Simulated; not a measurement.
**How much does Cd in Ru(0001), 2x2 scatter?**

How strong a scatterer is Cd in Ru(0001), 2x2, and does relaxation matter?

Main program and level: unnamed code; plane-wave DFT, PBE, PAW files; ballistic transport by layer matching (Landauer), zero bias; PAW set soft_1, in the first sound run; inputs show where later runs differ.

## Step 1: The starting structure

The cell holds 64 atoms: 63 Ru and 1 Cd. Cell: a = 5.412 Å, b = 5.412 Å, c = 34.255 Å, α = 90.0°, β = 90.0°, γ = 120.0°. It derives from Ru. Regions: lead, 40 atoms (40 Ru); scattering region, 24 atoms (23 Ru and 1 Cd). The structure is stacked along c, and the current runs across the ab planes.

## Step 2: Transmission at ideal sites

The defect sits in one plane of the supercell, all atoms on ideal sites; the layers about the cell's end are the lead. The mesh across the current, 12×12, is finer than the density's, because channels open and close sharply across the zone. Energies from -0.1 to 0.1 eV in steps of 0.05 eV are too few for the program's thermal sum, so it prints no conductance; for a metal the transmission near the Fermi level serves, at a fraction of the cost.

input.yaml reads:

```yaml
crystal:
  lattice:
    - [5.4116, 0.0, 0.0]
    - [-2.7058, 4.6865830751, 0.0]
    - [0.0, 0.0, 34.2552]
  atoms:
    - { symbol: Ru, position: [0.1666666667, 0.3333333333, 0.03125] }
    - { symbol: Ru, position: [0.1666666667, 0.8333333333, 0.03125] }
    - { symbol: Ru, position: [0.6666666667, 0.3333333333, 0.03125] }
    - { symbol: Ru, position: [0.6666666667, 0.8333333333, 0.03125] }
    - { symbol: Ru, position: [0.3333333333, 0.1666666667, 0.09375] }
    - { symbol: Ru, position: [0.3333333333, 0.6666666667, 0.09375] }
    - { symbol: Ru, position: [0.8333333333, 0.1666666667, 0.09375] }
    - { symbol: Ru, position: [0.8333333333, 0.6666666667, 0.09375] }
    - { symbol: Ru, position: [0.1666666667, 0.3333333333, 0.15625] }
    - { symbol: Ru, position: [0.1666666667, 0.8333333333, 0.15625] }
    - { symbol: Ru, position: [0.6666666667, 0.3333333333, 0.15625] }
    - { symbol: Ru, position: [0.6666666667, 0.8333333333, 0.15625] }
    - { symbol: Ru, position: [0.3333333333, 0.1666666667, 0.21875] }
    - { symbol: Ru, position: [0.3333333333, 0.6666666667, 0.21875] }
    - { symbol: Ru, position: [0.8333333333, 0.1666666667, 0.21875] }
    - { symbol: Ru, position: [0.8333333333, 0.6666666667, 0.21875] }
    - { symbol: Ru, position: [0.1666666667, 0.3333333333, 0.28125] }
    - { symbol: Ru, position: [0.1666666667, 0.8333333333, 0.28125] }
    - { symbol: Ru, position: [0.6666666667, 0.3333333333, 0.28125] }
    - { symbol: Ru, position: [0.6666666667, 0.8333333333, 0.28125] }
    - { symbol: Ru, position: [0.3333333333, 0.1666666667, 0.34375] }
    - { symbol: Ru, position: [0.3333333333, 0.6666666667, 0.34375] }
    - { symbol: Ru, position: [0.8333333333, 0.1666666667, 0.34375] }
    - { symbol: Ru, position: [0.8333333333, 0.6666666667, 0.34375] }
    - { symbol: Ru, position: [0.1666666667, 0.3333333333, 0.40625] }
    - { symbol: Ru, position: [0.1666666667, 0.8333333333, 0.40625] }
    - { symbol: Ru, position: [0.6666666667, 0.3333333333, 0.40625] }
    - { symbol: Ru, position: [0.6666666667, 0.8333333333, 0.40625] }
    - { symbol: Ru, position: [0.3333333333, 0.1666666667, 0.46875] }
    - { symbol: Ru, position: [0.3333333333, 0.6666666667, 0.46875] }
    - { symbol: Ru, position: [0.8333333333, 0.1666666667, 0.46875] }
    - { symbol: Ru, position: [0.8333333333, 0.6666666667, 0.46875] }
    - { symbol: Cd, position: [0.1666666667, 0.3333333333, 0.53125] }
    - { symbol: Ru, position: [0.1666666667, 0.8333333333, 0.53125] }
    - { symbol: Ru, position: [0.6666666667, 0.3333333333, 0.53125] }
    - { symbol: Ru, position: [0.6666666667, 0.8333333333, 0.53125] }
    - { symbol: Ru, position: [0.3333333333, 0.1666666667, 0.59375] }
    - { symbol: Ru, position: [0.3333333333, 0.6666666667, 0.59375] }
    - { symbol: Ru, position: [0.8333333333, 0.1666666667, 0.59375] }
    - { symbol: Ru, position: [0.8333333333, 0.6666666667, 0.59375] }
    - { symbol: Ru, position: [0.1666666667, 0.3333333333, 0.65625] }
    - { symbol: Ru, position: [0.1666666667, 0.8333333333, 0.65625] }
    - { symbol: Ru, position: [0.6666666667, 0.3333333333, 0.65625] }
    - { symbol: Ru, position: [0.6666666667, 0.8333333333, 0.65625] }
    - { symbol: Ru, position: [0.3333333333, 0.1666666667, 0.71875] }
    - { symbol: Ru, position: [0.3333333333, 0.6666666667, 0.71875] }
    - { symbol: Ru, position: [0.8333333333, 0.1666666667, 0.71875] }
    - { symbol: Ru, position: [0.8333333333, 0.6666666667, 0.71875] }
    - { symbol: Ru, position: [0.1666666667, 0.3333333333, 0.78125] }
    - { symbol: Ru, position: [0.1666666667, 0.8333333333, 0.78125] }
    - { symbol: Ru, position: [0.6666666667, 0.3333333333, 0.78125] }
    - { symbol: Ru, position: [0.6666666667, 0.8333333333, 0.78125] }
    - { symbol: Ru, position: [0.3333333333, 0.1666666667, 0.84375] }
    - { symbol: Ru, position: [0.3333333333, 0.6666666667, 0.84375] }
    - { symbol: Ru, position: [0.8333333333, 0.1666666667, 0.84375] }
    - { symbol: Ru, position: [0.8333333333, 0.6666666667, 0.84375] }
    - { symbol: Ru, position: [0.1666666667, 0.3333333333, 0.90625] }
    - { symbol: Ru, position: [0.1666666667, 0.8333333333, 0.90625] }
    - { symbol: Ru, position: [0.6666666667, 0.3333333333, 0.90625] }
    - { symbol: Ru, position: [0.6666666667, 0.8333333333, 0.90625] }
    - { symbol: Ru, position: [0.3333333333, 0.1666666667, 0.96875] }
    - { symbol: Ru, position: [0.3333333333, 0.6666666667, 0.96875] }
    - { symbol: Ru, position: [0.8333333333, 0.1666666667, 0.96875] }
    - { symbol: Ru, position: [0.8333333333, 0.6666666667, 0.96875] }
kpoints:
  mp_grid: { grid: [5, 5, 1] }
hamiltonian:
  xc: pbe
  pseudopotentials: { kind: paw, paw: { folder: soft_1 } }
scf:
  occupations: { method: fermi_dirac, width: 0.1 }
output:
  transmission: { leads: [[0, 8]], kmesh: [12, 12], e_range: [-0.1, 0.1], de: 0.05 }
  write_potential: true
  write_density: true
  volumetric_format: npy
  elf: true
```

Run with:

```
> dft run input.yaml --threads 4 --pin off --max-ram 15360MiB --backend cpu --events-out ev --progress --plain --runs-dir out
```

Numbers of over 12 decimals in the logs are rounded to 6 here.

What it wrote:

```text
Engine: dft, x86_64-unknown-linux-gnu
Pseudopotentials: kind: paw
Pseudopotential: Ru, paw, valence charge 16, recommended cutoff 420 eV (normal), soft_1/Ru.paw
Pseudopotential: Cd, paw, valence charge 20, recommended cutoff 420 eV (normal), soft_1/Cd.paw
Functional definition: PBE
  parameter kappa = 0.804
  parameter beta = 0.066725
  exchange = pbe_x(kappa = kappa, mu = beta*pi^2/3)
  correlation = pbe_c(beta = beta)
Crystal: 64 atoms, lattice volume = 868.777 Å³
Basis set: ecut = 420 eV, 16909 PW (Γ)
Bands: 617, of which v1, the nominal top of the filled ones, is band 514 counted from 1 (513 counted from 0)
Symmetry: 12 space group operations
Space group: P-6m2 (ITA 187), of the structure as read, at distance tolerance 9.5e-5 Å
k-points: 5 of 25 (time reversal used)
Non-local potential: Ru, projectors of the file, l = 0: 3, l = 1: 2, l = 2: 2, l = 3: 1
Non-local potential: Cd, projectors of the file, l = 0: 3, l = 1: 2, l = 2: 2, l = 3: 1
PAW form: soft (Blöchl's): semilocal exchange-correlation on the pseudo side does not see the compensation charge
PAW one-centre angular grid: Ru, 590 points (default); XC on 64 Gauss nodes
PAW one-centre angular grid: Cd, 590 points (default); XC on 64 Gauss nodes
Initial density: superposition of atomic densities (chi_scale 0.1, normalization cell, long waves of neutral atoms (reshape's long-wave potential 3.71 eV rms, cloud 2.90 Å wide))
Initial wavefunctions: pseudopotential atomic-orbital guess
Functional: x = pbe(κ = 0.804, μ = 0.219515), c = pbe(β = 0.066725)
SCF iter   1: F=—  HF=-378653.992147 eV  |F-HF|=—  |Δ(HF+E_count)|=         —  Δρ=1.24e-1  dr2=1.61e2  ethr=3.10e-3  ⟨swp⟩=5.0  Hψ=10041  notcnv=0  defer=2
preconditioner: auto → Kerker (q_TF=auto, 2.806 Å⁻¹)  [metal: Δε(μ)=0.005 eV  Ē_g=5.483 eV  σ=0.100 eV  W_gap=0.01  n_scr=348 (ndim 8)  ℏωp=28.6 eV  f_vac=0.000  D(μ)=53.99/eV (n_scr^D=522)]
SCF iter   2: F=—  HF=-378621.237668 eV  |F-HF|=—  |Δ(HF+E_count)|=    3.28e1  Δρ=5.98e-2  dr2=4.02e1  ethr=3.10e-3  ⟨swp⟩=2.0  Hψ=5510  notcnv=0  defer=44
SCF iter   3: F=—  HF=-378612.501918 eV  |F-HF|=—  |Δ(HF+E_count)|=    8.74e0  Δρ=9.71e-3  dr2=9.11e-1  ethr=3.10e-3  ⟨swp⟩=2.4  Hψ=4779  notcnv=0  defer=44
SCF iter   4: F=—  HF=-378612.539927 eV  |F-HF|=—  |Δ(HF+E_count)|=   3.80e-2  Δρ=1.89e-3  dr2=1.49e-1  ethr=8.86e-5  ⟨swp⟩=2.0  Hψ=4135  notcnv=0  defer=45
SCF iter   5: F=—  HF=-378612.533017 eV  |F-HF|=—  |Δ(HF+E_count)|=   6.91e-3  Δρ=5.88e-4  dr2=2.81e-2  ethr=1.45e-5  ⟨swp⟩=2.0  Hψ=4339  notcnv=0  defer=45
SCF iter   6: F=—  HF=-378612.532152 eV  |F-HF|=—  |Δ(HF+E_count)|=   8.64e-4  Δρ=3.10e-4  dr2=1.11e-3  ethr=2.74e-6  ⟨swp⟩=2.0  Hψ=5232  notcnv=0  defer=45
SCF iter   7: F=—  HF=-378612.531952 eV  |F-HF|=—  |Δ(HF+E_count)|=   2.00e-4  Δρ=6.83e-5  dr2=2.21e-4  ethr=1.08e-7  ⟨swp⟩=2.0  Hψ=5539  notcnv=0  defer=45
SCF iter   8: F=—  HF=-378612.531938 eV  |F-HF|=—  |Δ(HF+E_count)|=   1.44e-5  Δρ=1.91e-5  dr2=1.07e-5  ethr=2.15e-8  ⟨swp⟩=2.0  Hψ=4130  notcnv=0  defer=45
SCF iter   9: F=—  HF=-378612.534297 eV  |F-HF|=—  |Δ(HF+E_count)|=   2.36e-3  Δρ=4.19e-6  dr2=7.10e-7  ethr=1.04e-9  ⟨swp⟩=2.0  Hψ=4311  notcnv=0  defer=45
SCF iter  10: F=-378612.534297 eV  HF=-378612.534297 eV  |F-HF|=5.69e-8  |Δ(HF+E_count)|=  9.90e-10  Δρ=1.21e-6  dr2=6.17e-8  ethr=9.73e-12  ⟨swp⟩=7.4  Hψ=6792  notcnv=0
SCF 1 converged in 10 iterations: F = -378612.534297 eV  dr2 = 6.17e-8
  greatest PAW one-centre occupation: 1.000 electrons in one spin orbital (limit 2), on the Cd atom at site 32 (counted from 0), in its partial waves of l = 0
transmission: 120 of 1197 steps passed
transmission: 240 of 1197 steps passed
[...]
transmission: 1197 of 1197 steps passed
SCF converged after 10 iterations
Free energy (F): -378612.534297 eV
Harris-Foulkes:  -378612.534297 eV  (|F-HF|=5.69e-8)
Internal energy: -378610.414381 eV  (E = F + TS)
E sigma→0 (E₀):  -378611.474339 eV
Entropy (-TS):   -2.119916 eV (-33.124 meV/atom)
Fermi energy:    23.376111 eV
--- Per-component energies (eV) ---
  E_band       = -3726.678528
  E_kinetic    = 29460.603233
  E_local      = -82570.240499  (includes V_loc(G=0)·N_el)
  E_nonlocal   = 26111.704740
  E_hartree    = 27802.662015
  E_xc         = -10881.536545
  E_vxc        = -13760.467492  (∫ρ·V_xc dr)
  E_paw        = -224692.708321  (= ΣΔE_a)
  E_vpaw       = -18573.655242  (= ΣTr[D̂ρ^β])
  E_aug_tail   = 0.039753  (compensation charges beyond the density's cutoff)
  E_ewald      = -143840.938757
  E_smearing   = -2.119916  (= −TS)
  E_closure    = -0.000000  (closes the sum)
  Σ components = -378612.534297   (vs F -378612.534297, Δ=0.00e0)
--- Band table (eV; the first three rows and the last of 5) ---
  k-point 0: bands = [... 510 lower, 24.1228, 24.1228, 24.1317, 24.1459, 24.1599, 24.1599, 24.2546, 24.2546, ... 99 higher]
  k-point 1: bands = [... 510 lower, 23.6045, 23.6964, 23.7653, 23.8295, 23.8733, 23.8844, 23.9146, 23.9238, ... 99 higher]
  k-point 2: bands = [... 510 lower, 23.1127, 23.1313, 23.1351, 23.1717, 23.2253, 23.2816, 23.3441, 23.3565, ... 99 higher]
  k-point 4: bands = [... 510 lower, 23.0067, 23.0213, 23.0222, 23.1826, 23.1840, 23.2072, 23.3222, 23.3273, ... 99 higher]
--- Transmission ---
  basis      : 223 plane waves across, 63 finite elements along
  points     : 19, standing for a mesh of 12 x 12
  energies   : 5 from -0.100000 to 0.100000 eV about the Fermi level, 0.050000 eV apart; the leads are filled to 0.000000 eV, and channels, transmission and decay are at 0.000000 eV
  crystal 0  : Ru8, at the sites [0, 8], period 4.2819 Å, over 32.11 Å; its Hamiltonian steps by up to 2.6 meV
    offset         : up to 0.0000 Å between an atom of the period and one for which it stands
    channels       : 5.930556e0 a spin
    conductance    : none, the energies end too early or step too widely for 300 K: set another output.transmission.e_range or a lower de, or, where they end at an eighth of basis.ecutwfc, a higher one
  junction   : crystal 0 to crystal 0, 1.44 to 31.42 Å
    transmission   : 3.244397e0 a spin
    conductance    : none, the energies end too early or step too widely for 300 K: set another output.transmission.e_range or a lower de, or, where they end at an eighth of basis.ecutwfc, a higher one
```

Elapsed: 3.7 min, on 4 threads of Intel Xeon Platinum 8488C (Sapphire Rapids), shared host; peak memory 8.2 GiB.

Reading the cycles: dr2 is the Hartree energy of the density residual (eV), the measure of convergence; HF is the Harris–Foulkes estimate of the energy, which meets the free energy F at convergence.

This step gave:

* free energy: -378612.5343 eV
* energy at zero smearing: -378611.4743 eV
* Fermi energy: 23.38 eV
* cell area: 25.36 Å²
* transmission per spin nearest the Fermi level: 3.244
* open channels per spin nearest the Fermi level: 5.931
* step of the lead's potential: 2.6 meV

Per spin. The transmission, zone mean by energy, zero at the Fermi level:

| energy (eV) | transmission, zone mean |
| --- | --- |
| -0.1000 | 3.42 |
| -0.0500 | 3.33 |
| 0.0000 | 3.24 |
| 0.0500 | 3.25 |
| 0.1000 | 3.09 |

Per spin. The open channels, zone mean, lead by energy, zero at the Fermi level:

```
energy (eV)  open channels, zone mean, lead
    -0.1000                            5.64
    -0.0500                            6.01
     0.0000                            5.93
     0.0500                            5.81
     0.1000                            5.22
```

Transmission over k1 and k2. At 0.0000 eV from the Fermi level.

Ten even steps from '_' (1.16) to '@' (9.35):
```
::::........::::::____::
__..::......::..________
__....--------....______
__....--==##==--....__::
::....--##@@@@##--....::
::::::--==@@@@@@==--::::
::::....--##@@@@##--....
__::__....--==##==--....
________....--------....
__________..::......::..
::::____::::::........::
::::______::::::______::
```
Columns: k1 (b1) from -0.5 to 0.417; rows upwards: k2 (b2) from -0.5 to 0.417.

Open channels over k1 and k2. At 0.0000 eV from the Fermi level.

Ten even steps from '_' (3.0) to '@' (12.0):
```
--==::....::==--==::::==
..::::::::::::::..::..::
__..::========::..__::::
....::====%%====::....==
--::::==%%@@@@%%==::::--
--==::====@@@@@@====::==
----::::==%%@@@@%%==::::
..==....::====%%====::..
__::::__..::========::..
..::..::..::::::::::::::
--==::::==--==::....::==
----..__..------..__..--
```
Columns: k1 (b1) from -0.5 to 0.417; rows upwards: k2 (b2) from -0.5 to 0.417.

Valence density in the ca plane at fractional y = 0.333, with atoms of Ru and Cd within 0.2 Å of it. It is the smooth field of the valence electrons, not physical close to the nuclei.

Values in e/Å³, 8 rows by 16 columns, each cell a mean:
```
 0  0  1  1  0  0  1  1  0  0  0  1  0  0  0  1
 3  1  1  1  2  2  0  1  1  3  0  1  1  3  1  1
 8  3  0  0  6  6  0  0  3  8  1  0  1  9  1  0
 3  1  1  0  2  2  0  1  1  3  0  1  1  3  1  1
 0  0  1  1  0  0  1  1  0  0  0  1  0  0  0  1
 3  1  1  1  2  2  0  1  1  3  0  1  1  3  1  1
 8  3  0  0  6  6  0  0  4 14  1  0  1  9  1  0
 3  1  1  0  2  2  0  1  1  4  0  1  1  3  1  1
```
Columns run along c (16.0 Å, from fractional 0.27 to 0.73 of the cell), rows up along a (5.4 Å). Atoms in or near the plane, at fractional coordinates: Ru at (0.28, 0.17), Ru at (0.28, 0.67), Ru at (0.41, 0.17), Ru at (0.41, 0.67), Cd at (0.53, 0.17), Ru at (0.53, 0.67), Ru at (0.66, 0.17), Ru at (0.66, 0.67).

Electrostatic potential energy in the ca plane at fractional y = 0.333, with atoms of Ru and Cd within 0.2 Å of it. With pseudopotentials it is smooth inside the atoms' cores, unlike the true potential.

Ten even steps from '0' (-70 eV) to '9' (24 eV), each cell a mean:
```
99999986689999999976799999999876799999999866
99999986689999999976799999999876899999999866
86579998899975689998899865689988999865799988
41038999999730158999999620269999998410389999
30027999999610038999999500059999998300279999
51148999999831159999999621279999998511489999
86689998899986789998899976799988999866899988
99999986689999999976799999999876799999999866
99999986689999999976799999999876899999999866
86579998899975689998899877789988999865799988
41038999999730158999999766679999998410389999
30027999999610038999999765679999998300279999
51148999999831259999999766689999998511489999
86689998899986789998899987899988999866899988
```
Columns run along c (16.0 Å, from fractional 0.27 to 0.73 of the cell; values clipped at the 3rd and 97th percentile), rows up along a (5.4 Å). Atoms in or near the plane, at fractional coordinates: Ru at (0.28, 0.17), Ru at (0.28, 0.67), Ru at (0.41, 0.17), Ru at (0.41, 0.67), Cd at (0.53, 0.17), Ru at (0.53, 0.67), Ru at (0.66, 0.17), Ru at (0.66, 0.67).

ELF in the ca plane at fractional y = 0.333, with atoms of Ru and Cd within 0.2 Å of it. It is the smooth field of the valence electrons, not physical close to the nuclei.

Ten even steps from '0' (0.21) to '9' (0.94), each cell a mean:
```
00001012200100000013200000000023100000010122
00000012200000000012200000000022100000000122
13310101101023310001001123211001000133201011
45541010010145530100010255520100111355410100
44441011110254441111110353530111111444520111
35541110010145530100010255420100011355411100
12210001100012210001001023201001000122100011
00001012200100000013200000000023100000010122
00000012200000000012200000000022100000000122
13310101101023310001100011100011000133201011
45541010010145530100000146410000111355410100
44441011110254441111110169610111101444510111
35541110010145530100000135310000010355411100
12210101100012210001100001000011000122100011
```
Columns run along c (16.0 Å, from fractional 0.27 to 0.73 of the cell), rows up along a (5.4 Å). Atoms in or near the plane, at fractional coordinates: Ru at (0.28, 0.17), Ru at (0.28, 0.67), Ru at (0.41, 0.17), Ru at (0.41, 0.67), Cd at (0.53, 0.17), Ru at (0.53, 0.67), Ru at (0.66, 0.17), Ru at (0.66, 0.67).

Over the solved energies the transmission per spin lies between 3.09 and 3.42, out of 5.72 channels of the lead on average (up to 6.01).

## Step 3: Resistance at ideal sites

This step: plane-wave DFT, PBE, PAW files; ballistic transport by layer matching (Landauer), zero bias; area resistance of the defect plane and resistivity an atomic per cent; PAW set soft_1.

This step gave:

- area resistance: 0.4465 fΩ m²
- T over the leads' mean channel count: 0.5534
- resistivity per at.% scaled from this dense plane, with the factor 3/4 for isotropic scattering: 6.257 µΩ cm

Averaged over the energies near the Fermi level, 55.3 % of the channels pass, which makes 0.447 fΩ m².

By hand, with T and the leads' channels N averaged over the energies near the Fermi level: RA = A (h/2e²)(1/T − 1/N) = 25.36×10⁻²⁰ m² × 12 906 Ω × (1/3.274 − 1/5.917) = 0.447 fΩ m². Per atomic per cent: RA × A / V_atom × 0.01 × 3/4 = 6.26 µΩ cm, with the host's V_atom = 13.57 Å³.

[end of part 1 of 3]

[Logs are printed without paths, hosts, clocks, repeated set-up lines and the standing remarks that a program may print on its own settings, such as how far it seeks lower states.]

[Hosts, paths, dates, database ids (printed as entryN), source tags and the programs' standing remarks are cut or masked in the printed files.]
